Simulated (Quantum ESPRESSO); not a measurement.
Wanted: the native input for a Quantum ESPRESSO 7.5 run.

| Property | Result |
| --- | --- |
| Task | single point |
| Functional | PBE |
| Potentials or basis | GBRV 1.5 PBE |
| Cutoff | 612 eV |
| Density cutoff | 4898 eV |
| k mesh | 2 × 1 × 2 |
| Occupations | gaussian, width 0.05 eV |
| Spin | collinear spin, antiferromagnetic start |
| Starting moments | [1.0, 0.0, 0.0, 0.0, -1.0, -0.0, -0.0, -0.0] μB |
| Fixed moment | 0 μB |
| Hubbard terms | Ti d U = 4 eV |
| Hubbard projectors | ortho-atomic |
| Double | 1 |
| Start of the occupations | random6 |
| Moments locked | total |
| Magnetic state asked for | afm_doubled |
| Symmetry | off |
| Formal shell electrons | 1 d1, 5 d1 |
| Iterations with occupations held | 8 |
| Nosym | yes |
| SCF threshold | 2e-06 Ry |
| Most SCF iterations | 100 |
| Mixing ndim | 20 |
| Mixing beta | 0.7 |

TiCl3:

```xyz
8
Lattice="4.9928 0.0000 0.0000 0.0000 9.9857 0.0000 0.0000 0.0000 4.9928" Properties=species:S:1:pos:R:3 pbc="T T T"
Ti    0.0000    0.0000    0.0000
Cl    2.4964    0.0000    0.0000
Cl    0.0000    0.0000    2.4964
Cl    0.0000    2.4964    0.0000
Ti    0.0000    4.9928    0.0000
Cl    2.4964    4.9928    0.0000
Cl    0.0000    4.9928    2.4964
Cl    0.0000    7.4893    0.0000
```

The cell comes from a database or a generator and needn't be the stable form of this composition.

These files were run (other wordings do the same):

pw.in

```
&CONTROL
  calculation = 'scf'
  prefix = 'pwscf'
  outdir = './tmp'
  pseudo_dir = './pseudo'
  tprnfor = .true.
  disk_io = 'low'
/
&SYSTEM
  ibrav = 0
  nat = 8
  ntyp = 4
  ecutwfc = 45
  ecutrho = 360
  nbnd = 47
  occupations = 'smearing'
  smearing = 'gaussian'
  degauss = 0.00367493
  nspin = 2
  starting_magnetization(1) = 0.0833
  starting_magnetization(2) = 0
  starting_magnetization(3) = -0.0833
  starting_magnetization(4) = -0
  tot_magnetization = 0
  nosym = .true.
/
&ELECTRONS
  conv_thr = 2d-06
  electron_maxstep = 100
  mixing_beta = 0.7
  mixing_ndim = 20
  startingpot = 'file'
  mixing_fixed_ns = 8
/
ATOMIC_SPECIES
Ti1   47.8670 ti_pbe_v1.4.uspp.F.UPF
Cl1   35.4500 cl_pbe_v1.4.uspp.F.UPF
Ti2   47.8670 ti_pbe_v1.4.uspp.F.UPF
Cl2   35.4500 cl_pbe_v1.4.uspp.F.UPF
CELL_PARAMETERS angstrom
   4.9928486400    0.0000000000    0.0000000000
   0.0000000000    9.9856972800    0.0000000000
   0.0000000000    0.0000000000    4.9928486400
ATOMIC_POSITIONS crystal
Ti1    0.0000000000    0.0000000000    0.0000000000
Cl1    0.5000000000    0.0000000000    0.0000000000
Cl1    0.0000000000    0.0000000000    0.5000000000
Cl1    0.0000000000    0.2500000000    0.0000000000
Ti2    0.0000000000    0.5000000000    0.0000000000
Cl2    0.5000000000    0.5000000000    0.0000000000
Cl2    0.0000000000    0.5000000000    0.5000000000
Cl2    0.0000000000    0.7500000000    0.0000000000
K_POINTS automatic
2 1 2 0 0 0
HUBBARD {ortho-atomic}
U Ti1-3d 4.0
U Ti2-3d 4.0
```

pp_density.in

```
&INPUTPP
  prefix = 'pwscf'
  outdir = './tmp'
  filplot = 'density.dat'
  plot_num = 0
/
&PLOT
  nfile = 1
  filepp(1) = 'density.dat'
  iflag = 3
  output_format = 6
  fileout = 'density.cube'
/
```

pp_potential.in

```
&INPUTPP
  prefix = 'pwscf'
  outdir = './tmp'
  filplot = 'potential.dat'
  plot_num = 11
/
&PLOT
  nfile = 1
  filepp(1) = 'potential.dat'
  iflag = 3
  output_format = 6
  fileout = 'potential.cube'
/
```

pp_spin.in

```
&INPUTPP
  prefix = 'pwscf'
  outdir = './tmp'
  filplot = 'spin.dat'
  plot_num = 6
/
&PLOT
  nfile = 1
  filepp(1) = 'spin.dat'
  iflag = 3
  output_format = 6
  fileout = 'spin.cube'
/
```

start.in

```
&CONTROL
  calculation = 'scf'
  prefix = 'pwscf'
  outdir = './tmp'
  pseudo_dir = './pseudo'
  disk_io = 'nowf'
/
&SYSTEM
  ibrav = 0
  nat = 8
  ntyp = 4
  ecutwfc = 45
  ecutrho = 360
  nbnd = 47
  occupations = 'smearing'
  smearing = 'gaussian'
  degauss = 0.00367493
  nspin = 2
  starting_magnetization(1) = 0.0833
  starting_magnetization(2) = 0
  starting_magnetization(3) = -0.0833
  starting_magnetization(4) = -0
  tot_magnetization = 0
  nosym = .true.
/
&ELECTRONS
  conv_thr = 2d-06
  electron_maxstep = 1
  mixing_beta = 0.7
  mixing_ndim = 20
  scf_must_converge = .false.
/
ATOMIC_SPECIES
Ti1   47.8670 ti_pbe_v1.4.uspp.F.UPF
Cl1   35.4500 cl_pbe_v1.4.uspp.F.UPF
Ti2   47.8670 ti_pbe_v1.4.uspp.F.UPF
Cl2   35.4500 cl_pbe_v1.4.uspp.F.UPF
CELL_PARAMETERS angstrom
   4.9928486400    0.0000000000    0.0000000000
   0.0000000000    9.9856972800    0.0000000000
   0.0000000000    0.0000000000    4.9928486400
ATOMIC_POSITIONS crystal
Ti1    0.0000000000    0.0000000000    0.0000000000
Cl1    0.5000000000    0.0000000000    0.0000000000
Cl1    0.0000000000    0.0000000000    0.5000000000
Cl1    0.0000000000    0.2500000000    0.0000000000
Ti2    0.0000000000    0.5000000000    0.0000000000
Cl2    0.5000000000    0.5000000000    0.0000000000
Cl2    0.0000000000    0.5000000000    0.5000000000
Cl2    0.0000000000    0.7500000000    0.0000000000
K_POINTS automatic
2 1 2 0 0 0
HUBBARD {ortho-atomic}
U Ti1-3d 4.0
U Ti2-3d 4.0
```

occup.txt

```
 0.0007 -0.0089 -0.0016 -0.0220  0.0093
-0.0089  0.1207  0.0221  0.2992 -0.1266
-0.0016  0.0221  0.0040  0.0548 -0.0232
-0.0220  0.2992  0.0548  0.7419 -0.3138
 0.0093 -0.1266 -0.0232 -0.3138  0.1328
 0.0000  0.0000  0.0000  0.0000  0.0000
 0.0000  0.0000  0.0000  0.0000  0.0000
 0.0000  0.0000  0.0000  0.0000  0.0000
 0.0000  0.0000  0.0000  0.0000  0.0000
 0.0000  0.0000  0.0000  0.0000  0.0000
 0.0000  0.0000  0.0000  0.0000  0.0000
 0.0000  0.0000  0.0000  0.0000  0.0000
 0.0000  0.0000  0.0000  0.0000  0.0000
 0.0000  0.0000  0.0000  0.0000  0.0000
 0.0000  0.0000  0.0000  0.0000  0.0000
 0.0000  0.0000  0.0000  0.0000  0.0000
 0.0000  0.0000  0.0000  0.0000  0.0000
 0.0000  0.0000  0.0000  0.0000  0.0000
 0.0000  0.0000  0.0000  0.0000  0.0000
 0.0000  0.0000  0.0000  0.0000  0.0000
 0.0000  0.0000  0.0000  0.0000  0.0000
 0.0000  0.0000  0.0000  0.0000  0.0000
 0.0000  0.0000  0.0000  0.0000  0.0000
 0.0000  0.0000  0.0000  0.0000  0.0000
 0.0000  0.0000  0.0000  0.0000  0.0000
 0.0000  0.0000  0.0000  0.0000  0.0000
 0.0000  0.0000  0.0000  0.0000  0.0000
 0.0000  0.0000  0.0000  0.0000  0.0000
 0.0000  0.0000  0.0000  0.0000  0.0000
 0.0000  0.0000  0.0000  0.0000  0.0000
 0.0000  0.0000  0.0000  0.0000  0.0000
 0.0000  0.0000  0.0000  0.0000  0.0000
 0.0000  0.0000  0.0000  0.0000  0.0000
 0.0000  0.0000  0.0000  0.0000  0.0000
 0.0000  0.0000  0.0000  0.0000  0.0000
 0.0000  0.0000  0.0000  0.0000  0.0000
 0.0000  0.0000  0.0000  0.0000  0.0000
 0.0000  0.0000  0.0000  0.0000  0.0000
 0.0000  0.0000  0.0000  0.0000  0.0000
 0.0000  0.0000  0.0000  0.0000  0.0000
 0.0000  0.0000  0.0000  0.0000  0.0000
 0.0000  0.0000  0.0000  0.0000  0.0000
 0.0000  0.0000  0.0000  0.0000  0.0000
 0.0000  0.0000  0.0000  0.0000  0.0000
 0.0000  0.0000  0.0000  0.0000  0.0000
 0.0066 -0.0574 -0.0014  0.0170  0.0544
-0.0574  0.4995  0.0124 -0.1479 -0.4740
-0.0014  0.0124  0.0003 -0.0037 -0.0118
 0.0170 -0.1479 -0.0037  0.0438  0.1404
 0.0544 -0.4740 -0.0118  0.1404  0.4498
 0.0000  0.0000  0.0000  0.0000  0.0000
 0.0000  0.0000  0.0000  0.0000  0.0000
 0.0000  0.0000  0.0000  0.0000  0.0000
 0.0000  0.0000  0.0000  0.0000  0.0000
 0.0000  0.0000  0.0000  0.0000  0.0000
 0.0000  0.0000  0.0000  0.0000  0.0000
 0.0000  0.0000  0.0000  0.0000  0.0000
 0.0000  0.0000  0.0000  0.0000  0.0000
 0.0000  0.0000  0.0000  0.0000  0.0000
 0.0000  0.0000  0.0000  0.0000  0.0000
 0.0000  0.0000  0.0000  0.0000  0.0000
 0.0000  0.0000  0.0000  0.0000  0.0000
 0.0000  0.0000  0.0000  0.0000  0.0000
 0.0000  0.0000  0.0000  0.0000  0.0000
 0.0000  0.0000  0.0000  0.0000  0.0000
 0.0000  0.0000  0.0000  0.0000  0.0000
 0.0000  0.0000  0.0000  0.0000  0.0000
 0.0000  0.0000  0.0000  0.0000  0.0000
 0.0000  0.0000  0.0000  0.0000  0.0000
 0.0000  0.0000  0.0000  0.0000  0.0000
 0.0000  0.0000  0.0000  0.0000  0.0000
 0.0000  0.0000  0.0000  0.0000  0.0000
 0.0000  0.0000  0.0000  0.0000  0.0000
 0.0000  0.0000  0.0000  0.0000  0.0000
 0.0000  0.0000  0.0000  0.0000  0.0000
 0.0000  0.0000  0.0000  0.0000  0.0000
 0.0000  0.0000  0.0000  0.0000  0.0000
 0.0000  0.0000  0.0000  0.0000  0.0000
 0.0000  0.0000  0.0000  0.0000  0.0000
 0.0000  0.0000  0.0000  0.0000  0.0000
```

Potentials or basis: GBRV 1.5 PBE.

Run with:

```console
$ OMP_NUM_THREADS=1 mpirun -n 2 pw.x -in start.in > start.out
$ cp occup.txt tmp/pwscf.save/occup.txt
$ OMP_NUM_THREADS=1 mpirun -n 2 pw.x -in pw.in > pw.out
$ OMP_NUM_THREADS=1 mpirun -n 1 pp.x -in pp_density.in > pp_density.out
$ OMP_NUM_THREADS=1 mpirun -n 1 pp.x -in pp_potential.in > pp_potential.out
$ OMP_NUM_THREADS=1 mpirun -n 1 pp.x -in pp_spin.in > pp_spin.out
```

Results of the run:

```json
{
 "Net moment": "0.00 μB per cell",
 "Absolute moment": "2.18 μB per cell",
 "Site moments": "Ti +0.87, -0.87; Cl +0.01, -0.01, +0.00 μB",
 "Valence electrons inside the program's atomic spheres": "Ti 9.49; Cl 5.52, 5.51"
}
```

Caveat: the k mesh is coarse (spacing up to 0.63 Å⁻¹), so the values aren't converged; the total moment is fixed, so each spin has its own Fermi level.

Run time: 8.6 min on 2 MPI ranks on Intel(R) Xeon(R) 6975P-C (Granite Rapids), on a shared host, peak memory 0.98 GiB a rank.
